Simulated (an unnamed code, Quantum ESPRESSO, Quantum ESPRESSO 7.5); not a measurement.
# Charging Re(0001), 4 layers, one monolayer of S on fcc sites

Aim: potential against charge for Re(0001), 4 layers, one monolayer of S on fcc sites facing a metal electrode, and the capacitance that follows.

Calculated with Quantum ESPRESSO 7.5; plane-wave DFT, PBE, GBRV ultrasoft pseudopotentials (geometry by the unnamed code with PAW datasets; geometry under PBE).

## 1. The structure

The cell holds 5 atoms: 4 Re and 1 S. Cell: a = 2.760 Å, b = 2.760 Å, c = 24.686 Å, α = 90.0°, β = 90.0°, γ = 60.0°. It derives from Re. Vacuum lies along c.

## 2. Geometry from the unnamed code

The geometry comes first, from a plane-wave PAW code, so that the later runs on this slab share one structure.

input.yaml

```yaml
crystal:
  lattice:
    - [2.76, 0.0, 0.0]
    - [1.38, 2.3902301144, 0.0]
    - [0.0, 0.0, 24.6861]
  atoms:
    - { symbol: Re, position: [0.6666666667, 0.6666666667, 0.3159672852] }
    - { symbol: Re, position: [0.0, 0.0, 0.4062488607] }
    - { symbol: Re, position: [0.6666666667, 0.6666666667, 0.4965304362] }
    - { symbol: Re, position: [0.0, 0.0, 0.5868120116] }
    - { symbol: S, position: [0.3333333333, 0.3333333333, 0.6679749643] }
kpoints:
  mp_grid: { grid: [12, 12, 1] }
hamiltonian:
  xc: pbe
scf:
  occupations: { method: fermi_dirac, width: 0.1 }
  convergence: { dr2_threshold: 1.0e-08 }
efield:
  axis: 3
  dipole_correction: true
  ramp_position: 0.97
  ramp_width: 0.04
relax:
  f_tol: 0.01
  constraints: [{ sites: [0, 1] }]
output:
  write_potential: true
  write_density: true
  volumetric_format: npy
```

On the command line:

```sh
> dft run input.yaml --threads 4 --pin off --max-ram 8192MiB --backend cpu --events-out ev --progress --plain --runs-dir out
```

Numbers of over 12 decimals in the logs are rounded to 6 here.

Log:

```text
Engine: dft, aarch64-unknown-linux-gnu
Pseudopotentials: kind: paw
Pseudopotential: Re, paw, valence charge 15, recommended cutoff 420 eV (normal), Re.paw
Pseudopotential: S, paw, valence charge 6, recommended cutoff 420 eV (normal), S.paw
Functional definition: PBE
  parameter kappa = 0.804
  parameter beta = 0.066725
  exchange = pbe_x(kappa = kappa, mu = beta*pi^2/3)
  correlation = pbe_c(beta = beta)
Crystal: 5 atoms, lattice volume = 162.855 Å³
Basis set: ecut = 420 eV, 3161 PW (Γ), exchange–correlation on 40×40×360 points (8 copies of the dense FFT grid, shifted against one another)
Bands: 40, of which v1, the nominal top of the filled ones, is band 33 counted from 1 (32 counted from 0)
Symmetry: 6 space group operations
Space group: P3m1 (ITA 156), of the structure as read, at distance tolerance 5.5e-5 Å
k-points: 19 of 144 (time reversal used)
Non-local potential: Re, projectors of the file, l = 0: 3, l = 1: 2, l = 2: 2, l = 3: 1
Non-local potential: S, projectors of the file, l = 0: 2, l = 1: 2, l = 2: 2
PAW form: soft (Blöchl's): semilocal exchange-correlation on the pseudo side does not see the compensation charge
PAW one-centre angular grid: Re, 590 points (default); XC on 64 Gauss nodes
PAW one-centre angular grid: S, 110 points (default); XC on 64 Gauss nodes
Initial density: superposition of atomic densities (neutral atoms: chi_scale 0, normalization atom), corrected by the library's trained network
Initial wavefunctions: pseudopotential atomic-orbital guess
Functional: x = pbe(κ = 0.804, μ = 0.219515), c = pbe(β = 0.066725)
SCF iter   1: F=—  HF=-44372.944694 eV  |F-HF|=—  |Δ(HF+E_count)|=         —  Δρ=1.10e-2  dr2=5.04e0  ethr=1.77e-3  p=0.036 e·Å  D=4.00e-2 V/Å  ΔV_dip=-0.99 eV  dr2_dipole=2.73e0  V_vac-E_F(+/−)=4.20/5.19 eV  ⟨swp⟩=8.7  Hψ=3916  notcnv=0
efield: sawtooth ramp at fractional position 0.9700 (set: `efield.ramp_position`, or a place that a band, a saddle search or an elastic batch's reference lends), width 0.0400; the density the first Hamiltonian is built on has a dipole p = 0.036 e·Å; the dipole correction subtracts the counter field D = 4.00e-2 V/Å, which shifts the + side's vacuum level by -0.99 eV against the − side's; the planar-averaged density in the ramp window peaks in size at 2.2e-5 e/Å³
preconditioner: auto → LDOS  [metal: Δε(μ)=0.167 eV  Ē_g=5.962 eV  σ=0.100 eV  W_gap=0.39  n_scr=18 (ndim 8)  ℏωp=17.0 eV  f_vac=0.503  D(μ)=3.96/eV (n_scr^D=16)  β→1.0]
SCF iter   2: F=—  HF=-44372.844311 eV  |F-HF|=—  |Δ(HF+E_count)|=   1.00e-1  Δρ=3.77e-3  dr2=7.35e-2  ethr=1.77e-3  p=0.018 e·Å  D=2.04e-2 V/Å  ΔV_dip=-0.50 eV  dr2_dipole=5.88e-3  V_vac-E_F(+/−)=4.48/4.99 eV  ⟨swp⟩=2.1  Hψ=1113  notcnv=0
SCF iter   3: F=—  HF=-44372.839580 eV  |F-HF|=—  |Δ(HF+E_count)|=   4.73e-3  Δρ=1.98e-3  dr2=2.46e-2  ethr=1.11e-4  p=0.018 e·Å  D=1.97e-2 V/Å  ΔV_dip=-0.49 eV  dr2_dipole=1.71e-3  V_vac-E_F(+/−)=4.59/5.07 eV  ⟨swp⟩=2.2  Hψ=1375  notcnv=0
SCF iter   4: F=—  HF=-44372.835020 eV  |F-HF|=—  |Δ(HF+E_count)|=   4.56e-3  Δρ=2.58e-4  dr2=3.24e-4  ethr=3.73e-5  p=0.019 e·Å  D=2.12e-2 V/Å  ΔV_dip=-0.52 eV  dr2_dipole=8.33e-5  V_vac-E_F(+/−)=4.53/5.05 eV  ⟨swp⟩=2.4  Hψ=1172  notcnv=0
SCF iter   5: F=—  HF=-44372.834996 eV  |F-HF|=—  |Δ(HF+E_count)|=   2.31e-5  Δρ=6.98e-5  dr2=8.31e-6  ethr=4.91e-7  p=0.019 e·Å  D=2.10e-2 V/Å  ΔV_dip=-0.52 eV  dr2_dipole=4.64e-7  V_vac-E_F(+/−)=4.53/5.05 eV  ⟨swp⟩=2.8  Hψ=1433  notcnv=0
SCF iter   6: F=—  HF=-44372.835008 eV  |F-HF|=—  |Δ(HF+E_count)|=   1.15e-5  Δρ=2.43e-5  dr2=2.38e-6  ethr=1.26e-8  p=0.019 e·Å  D=2.11e-2 V/Å  ΔV_dip=-0.52 eV  dr2_dipole=1.58e-11  V_vac-E_F(+/−)=4.53/5.05 eV  ⟨swp⟩=3.3  Hψ=1616  notcnv=0
SCF iter   7: F=—  HF=-44372.835008 eV  |F-HF|=—  |Δ(HF+E_count)|=   4.41e-7  Δρ=1.10e-5  dr2=5.72e-7  ethr=3.61e-9  p=0.019 e·Å  D=2.12e-2 V/Å  ΔV_dip=-0.52 eV  dr2_dipole=1.48e-8  V_vac-E_F(+/−)=4.53/5.05 eV  ⟨swp⟩=2.5  Hψ=1263  notcnv=0
SCF iter   8: F=—  HF=-44372.835008 eV  |F-HF|=—  |Δ(HF+E_count)|=   4.04e-8  Δρ=3.00e-6  dr2=2.39e-8  ethr=8.67e-10  p=0.019 e·Å  D=2.12e-2 V/Å  ΔV_dip=-0.52 eV  dr2_dipole=4.66e-10  V_vac-E_F(+/−)=4.53/5.05 eV  ⟨swp⟩=2.7  Hψ=1374  notcnv=0
SCF iter   9: F=-44372.835008 eV  HF=-44372.835008 eV  |F-HF|=1.05e-8  |Δ(HF+E_count)|=   3.70e-8  Δρ=1.04e-6  dr2=1.36e-9  ethr=1.52e-11  p=0.019 e·Å  D=2.12e-2 V/Å  ΔV_dip=-0.52 eV  dr2_dipole=7.51e-11  V_vac-E_F(+/−)=4.53/5.05 eV  ⟨swp⟩=10.6  Hψ=5755  notcnv=0
SCF 1 converged in 9 iterations: F = -44372.835008 eV  dr2 = 1.36e-9
  greatest PAW one-centre occupation: 1.000 electrons in one spin orbital (limit 2), on the Re atom at site 2 (counted from 0), in its partial waves of l = 0
relax step   1: F+E_penalty+E_count = -44372.83500845 eV  Δ(F+E_penalty+E_count) = +0.000e0 eV  max|allowed force component| = 1.918e0 eV/Å  Δτ_max = 0.0000 Å  (9 SCF iters, accepted)
Initial density: handed on by an earlier stage of this run
Initial wavefunctions: those handed on with the density
iter 1 solved again at ethr=1.58e-3 eV; its pass at ethr=3.10e-3 eV (dr2=1.04e0 eV) is discarded
SCF iter   1: F=—  HF=-44373.155780 eV  |F-HF|=—  |Δ(HF+E_count)|=         —  Δρ=1.08e-2  dr2=1.04e0  ethr=1.58e-3  p=0.019 e·Å  D=2.12e-2 V/Å  ΔV_dip=-0.52 eV  dr2_dipole=3.29e-4  V_vac-E_F(+/−)=4.48/5.01 eV  ⟨swp⟩=1.3  Hψ=3169  notcnv=0
efield: sawtooth ramp at fractional position 0.9700 (set: `efield.ramp_position`, or a place that a band, a saddle search or an elastic batch's reference lends), width 0.0400; the density the first Hamiltonian is built on has a dipole p = 0.019 e·Å; the dipole correction subtracts the counter field D = 2.12e-2 V/Å, which shifts the + side's vacuum level by -0.52 eV against the − side's; the planar-averaged density in the ramp window peaks in size at 3.2e-7 e/Å³
preconditioner: auto → LDOS  [metal: Δε(μ)=0.016 eV  Ē_g=6.086 eV  σ=0.100 eV  W_gap=0.04  n_scr=18 (ndim 8)  ℏωp=17.0 eV  f_vac=0.507  D(μ)=4.32/eV (n_scr^D=16)  β→1.0]
SCF iter   2: F=—  HF=-44373.114289 eV  |F-HF|=—  |Δ(HF+E_count)|=   4.15e-2  Δρ=4.89e-3  dr2=1.01e-1  ethr=1.58e-3  p=0.031 e·Å  D=3.43e-2 V/Å  ΔV_dip=-0.85 eV  dr2_dipole=1.89e-2  V_vac-E_F(+/−)=4.23/5.08 eV  ⟨swp⟩=2.2  Hψ=1192  notcnv=0
SCF iter   3: F=—  HF=-44373.098453 eV  |F-HF|=—  |Δ(HF+E_count)|=   1.58e-2  Δρ=2.04e-3  dr2=3.19e-2  ethr=1.53e-4  p=0.023 e·Å  D=2.57e-2 V/Å  ΔV_dip=-0.63 eV  dr2_dipole=2.11e-3  V_vac-E_F(+/−)=4.46/5.10 eV  ⟨swp⟩=2.5  Hψ=1432  notcnv=0
[...]
SCF iter   5: F=—  HF=-44373.146383 eV  |F-HF|=—  |Δ(HF+E_count)|=   1.11e-4  Δρ=8.79e-5  dr2=5.59e-5  ethr=2.44e-6  p=0.026 e·Å  D=2.91e-2 V/Å  ΔV_dip=-0.72 eV  dr2_dipole=3.50e-6  V_vac-E_F(+/−)=4.35/5.07 eV  ⟨swp⟩=2.1  Hψ=1173  notcnv=0
SCF iter   6: F=—  HF=-44373.146390 eV  |F-HF|=—  |Δ(HF+E_count)|=   7.31e-6  Δρ=3.34e-5  dr2=2.17e-6  ethr=8.46e-8  p=0.026 e·Å  D=2.91e-2 V/Å  ΔV_dip=-0.72 eV  dr2_dipole=1.18e-8  V_vac-E_F(+/−)=4.35/5.07 eV  ⟨swp⟩=2.3  Hψ=1291  notcnv=0
SCF iter   7: F=—  HF=-44373.146399 eV  |F-HF|=—  |Δ(HF+E_count)|=   9.16e-6  Δρ=8.98e-6  dr2=2.77e-7  ethr=3.28e-9  p=0.026 e·Å  D=2.91e-2 V/Å  ΔV_dip=-0.72 eV  dr2_dipole=8.44e-10  V_vac-E_F(+/−)=4.35/5.06 eV  ⟨swp⟩=3.0  Hψ=1400  notcnv=0
SCF iter   8: F=—  HF=-44373.146399 eV  |F-HF|=—  |Δ(HF+E_count)|=   1.55e-7  Δρ=1.94e-6  dr2=1.65e-8  ethr=4.20e-10  p=0.026 e·Å  D=2.90e-2 V/Å  ΔV_dip=-0.72 eV  dr2_dipole=3.34e-9  V_vac-E_F(+/−)=4.35/5.06 eV  ⟨swp⟩=2.3  Hψ=1133  notcnv=0
SCF iter   9: F=-44373.146399 eV  HF=-44373.146399 eV  |F-HF|=2.79e-9  |Δ(HF+E_count)|=   1.57e-8  Δρ=5.34e-7  dr2=1.36e-9  ethr=1.52e-11  p=0.026 e·Å  D=2.90e-2 V/Å  ΔV_dip=-0.72 eV  dr2_dipole=3.10e-11  V_vac-E_F(+/−)=4.35/5.06 eV  ⟨swp⟩=10.2  Hψ=5662  notcnv=0
SCF 3 converged in 9 iterations: F = -44373.146399 eV  dr2 = 1.36e-9
relax step   3: F+E_penalty+E_count = -44373.14639918 eV  Δ(F+E_penalty+E_count) = -5.271e-2 eV  max|allowed force component| = 2.438e-1 eV/Å  Δτ_max = 0.1323 Å  (9 SCF iters, accepted)
[...]
relax step   4: F+E_penalty+E_count = -44373.14964171 eV  Δ(F+E_penalty+E_count) = -3.243e-3 eV  max|allowed force component| = 1.159e-1 eV/Å  Δτ_max = 0.0522 Å  (8 SCF iters, accepted)
SCF iter   1: F=—  HF=-44373.151654 eV  |F-HF|=—  |Δ(HF+E_count)|=         —  Δρ=1.13e-3  dr2=6.49e-3  ethr=8.87e-5  p=0.026 e·Å  D=2.92e-2 V/Å  ΔV_dip=-0.72 eV  dr2_dipole=1.94e-5  V_vac-E_F(+/−)=4.34/5.06 eV  ⟨swp⟩=2.2  Hψ=1517  notcnv=0
efield: sawtooth ramp at fractional position 0.9700 (set: `efield.ramp_position`, or a place that a band, a saddle search or an elastic batch's reference lends), width 0.0400; the density the first Hamiltonian is built on has a dipole p = 0.026 e·Å; the dipole correction subtracts the counter field D = 2.92e-2 V/Å, which shifts the + side's vacuum level by -0.72 eV against the − side's; the planar-averaged density in the ramp window peaks in size at 7.8e-7 e/Å³
preconditioner: auto → LDOS  [metal: Δε(μ)=0.073 eV  Ē_g=6.165 eV  σ=0.100 eV  W_gap=0.18  n_scr=18 (ndim 8)  ℏωp=17.0 eV  f_vac=0.511  D(μ)=4.66/eV (n_scr^D=16)  β→1.0]
SCF iter   2: F=—  HF=-44373.151022 eV  |F-HF|=—  |Δ(HF+E_count)|=   6.32e-4  Δρ=4.40e-4  dr2=1.22e-3  ethr=9.84e-6  p=0.026 e·Å  D=2.87e-2 V/Å  ΔV_dip=-0.71 eV  dr2_dipole=2.12e-5  V_vac-E_F(+/−)=4.35/5.06 eV  ⟨swp⟩=2.0  Hψ=1234  notcnv=0
SCF iter   3: F=—  HF=-44373.150963 eV  |F-HF|=—  |Δ(HF+E_count)|=   5.89e-5  Δρ=2.61e-4  dr2=3.86e-4  ethr=1.85e-6  p=0.026 e·Å  D=2.94e-2 V/Å  ΔV_dip=-0.72 eV  dr2_dipole=1.78e-6  V_vac-E_F(+/−)=4.34/5.06 eV  ⟨swp⟩=2.8  Hψ=1502  notcnv=0
SCF iter   4: F=—  HF=-44373.150883 eV  |F-HF|=—  |Δ(HF+E_count)|=   7.91e-5  Δρ=9.92e-5  dr2=4.46e-5  ethr=5.85e-7  p=0.026 e·Å  D=2.91e-2 V/Å  ΔV_dip=-0.72 eV  dr2_dipole=3.25e-8  V_vac-E_F(+/−)=4.34/5.06 eV  ⟨swp⟩=2.1  Hψ=1094  notcnv=0
SCF iter   5: F=—  HF=-44373.150928 eV  |F-HF|=—  |Δ(HF+E_count)|=   4.44e-5  Δρ=2.15e-5  dr2=2.38e-6  ethr=6.75e-8  p=0.026 e·Å  D=2.91e-2 V/Å  ΔV_dip=-0.72 eV  dr2_dipole=3.64e-12  V_vac-E_F(+/−)=4.34/5.06 eV  ⟨swp⟩=2.1  Hψ=1253  notcnv=0
SCF iter   6: F=—  HF=-44373.150925 eV  |F-HF|=—  |Δ(HF+E_count)|=   2.73e-6  Δρ=4.77e-6  dr2=1.02e-7  ethr=3.60e-9  p=0.026 e·Å  D=2.90e-2 V/Å  ΔV_dip=-0.72 eV  dr2_dipole=3.95e-9  V_vac-E_F(+/−)=4.34/5.06 eV  ⟨swp⟩=2.3  Hψ=1348  notcnv=0
SCF iter   7: F=-44373.150925 eV  HF=-44373.150925 eV  |F-HF|=4.00e-10  |Δ(HF+E_count)|=   1.27e-8  Δρ=1.28e-6  dr2=6.10e-9  ethr=1.52e-11  p=0.026 e·Å  D=2.90e-2 V/Å  ΔV_dip=-0.72 eV  dr2_dipole=1.33e-16  V_vac-E_F(+/−)=4.34/5.06 eV  ⟨swp⟩=9.5  Hψ=6365  notcnv=0
SCF 5 converged in 7 iterations: F = -44373.150925 eV  dr2 = 6.10e-9
relax step   5: F+E_penalty+E_count = -44373.15092513 eV  Δ(F+E_penalty+E_count) = -1.283e-3 eV  max|allowed force component| = 3.028e-3 eV/Å  Δτ_max = 0.0172 Å  (7 SCF iters, accepted)
NSCF: frozen V_eff on 19 k-points
the band table was solved once a step of the walk had ended and its energy, with any forces and stress, was formed, with the checks that follow a solve (3377 applications of the Hamiltonian). They found nothing against the state; the energy, forces and stress were not computed again (output.eigenvalues in the input reference)
WARN: The output density's exchange-correlation potential varies sharply where the density is thin. Do not read a vacuum level from v_tot or v_xc, or from such a field of the output density. On a cell that repeats whose density bears no net charge and no dipole along the vacuum's axis use v_es (v_loc + v_h of the components); under efield.dipole_correction with no amplitude use v_es + v_field, which holds any externa [...]
SCF converged after 7 iterations
Free energy (F): -44373.150925 eV
Harris-Foulkes:  -44373.150925 eV  (|F-HF|=4.00e-10)
Internal energy: -44373.002601 eV  (E = F + TS)
E sigma→0 (E₀):  -44373.076763 eV
Entropy (-TS):   -0.148325 eV (-29.665 meV/atom)
Fermi energy:    7.186529 eV
Dipole field:    D = 0.029036 V/Å  (p = 0.026133 e·Å, saw-weighted, corrected)
Work function:   Φ+ = 4.3439 eV   Φ− = 5.0606 eV
Levels:          The Fermi level and band energies are counted from a zero that moves with the ramp; work functions are not
--- Per-component energies (eV) ---
  E_band       = -1311.472200
  E_kinetic    = 2272.818862
  E_local      = -91475.359908  (includes V_loc(G=0)·N_el)
  E_nonlocal   = 224.138028
  E_hartree    = 44774.228865
  E_xc         = -1712.798773
  E_vxc        = -1303.548900  (∫ρ·V_xc dr)
  E_paw        = -35236.490182  (= ΣΔE_a)
  E_vpaw       = -578.849518  (= ΣTr[D̂ρ^β])
  E_aug_tail   = -0.000303  (compensation charges beyond the density's cutoff)
  E_efield     = 0.000379  (sawtooth field / dipole correction)
  E_vefield    = 0.880236  (∫n·V_field dr)
  E_ewald      = 36780.460431
  E_smearing   = -0.148325  (= −TS)
  E_closure    = 0.000000  (closes the sum)
  Σ components = -44373.150925   (vs F -44373.150925, Δ=0.00e0)
--- Forces (eV/Å), atoms counted from 1 ---
  atom   1  Re     0.00000000     0.00000000     0.63851154
  atom   2  Re    -0.00000000    -0.00000000    -0.63277727
  atom   3  Re    -0.00000000     0.00000000    -0.00302830
  atom   4  Re     0.00000000    -0.00000000    -0.00106375
  atom   5  S     -0.00000000     0.00000000    -0.00163240
  max |Σ_I F_I| component: 9.83e-6 eV/Å
--- Band table (eV; the first three rows and the last of 19) ---
  k-point 0: bands = [... 29 lower, 5.6570, 5.6570, 6.1658, 6.1658, 7.2351, 7.2351, 7.2992, 8.1163, ... 3 higher]
  k-point 1: bands = [... 29 lower, 5.6361, 5.8605, 6.1287, 6.3599, 6.7415, 7.0571, 7.0993, 8.0362, ... 3 higher]
  k-point 2: bands = [... 29 lower, 5.9387, 6.1518, 6.1857, 6.3867, 6.6284, 6.7518, 7.2595, 7.8751, ... 3 higher]
  k-point 18: bands = [... 29 lower, 5.5822, 5.5928, 6.6748, 6.7870, 7.2452, 8.9506, 9.2452, 9.4475, ... 3 higher]
--- Relaxed structure (5 steps of the walk, 5 accepted, 0 SCFs on fresh bases) ---
  F+E_penalty+E_count = -44373.15092513 eV   max|allowed force component| = 3.028e-3 eV/Å
  atoms:
    - { symbol: Re, position: [0.666667, 0.666667, 0.3159672852] }
    - { symbol: Re, position: [-1.850371707762447e-17, -1.8503717077624468e-17, 0.4062488607] }
    - { symbol: Re, position: [0.666667, 0.666667, 0.496775] }
    - { symbol: Re, position: [-1.9273376656201113e-17, -1.6964397920471185e-17, 0.590839] }
    - { symbol: S, position: [0.333333, 0.333333, 0.660930] }
```

The job ended after 17 s (4 threads of Arm Neoverse V1, shared host; peak memory 0.49 GiB).

The steps of the relaxation:

```
step  energy less that of the first step (eV)  largest force component (eV/Å)
   1                                   0.0000                          1.9181
   2                                  -0.2587                          0.8312
   3                                  -0.3114                          0.2438
   4                                  -0.3146                          0.1159
   5                                  -0.3159                          0.0030
```

The atoms that moved most (Å):

```
atom     dx     dy      dz  length
  S5  0.000  0.000  -0.174   0.174
 Re4  0.000  0.000   0.099   0.099
 Re3  0.000  0.000   0.006   0.006
```

The relaxed structure:

```xyz
5
Lattice="2.7600 0.0000 0.0000 1.3800 2.3902 0.0000 0.0000 0.0000 24.6861" Properties=species:S:1:pos:R:3
Re    2.7600    1.5935    7.8000
Re    0.0000    0.0000   10.0287
Re    2.7600    1.5935   12.2634
Re    0.0000    0.0000   14.5855
S     1.3800    0.7967   16.3158
```

The relaxation lowers the energy by 63 meV an atom. Held were the atoms numbered 1 and 2; the forces quoted are those on the free ones.

Numbers from this step:

* free energy: -44373.1509 eV
* energy at zero smearing: -44373.0768 eV
* smearing term TS: 0.1483 eV
* Fermi energy: 7.187 eV
* symmetry operations: 6
* work function of the upper face: 4.344 eV
* work function of the lower face: 5.061 eV
* dipole along the normal: 0.02613 e·Å

(Continued in part 2 of 6.)

[Logs are printed without paths, hosts, clocks, repeated set-up lines and the standing remarks that a program may print on its own settings, such as how far it seeks lower states.]

[Hosts, paths, dates, database ids (printed as entryN), source tags and the programs' standing remarks are cut or masked in the printed files.]

[Maps of the electrostatic potential energy from the unnamed code leave out the sawtooth potential of an applied field or a dipole correction, so their vacuum need not be flat; planar profiles and work functions include it.]
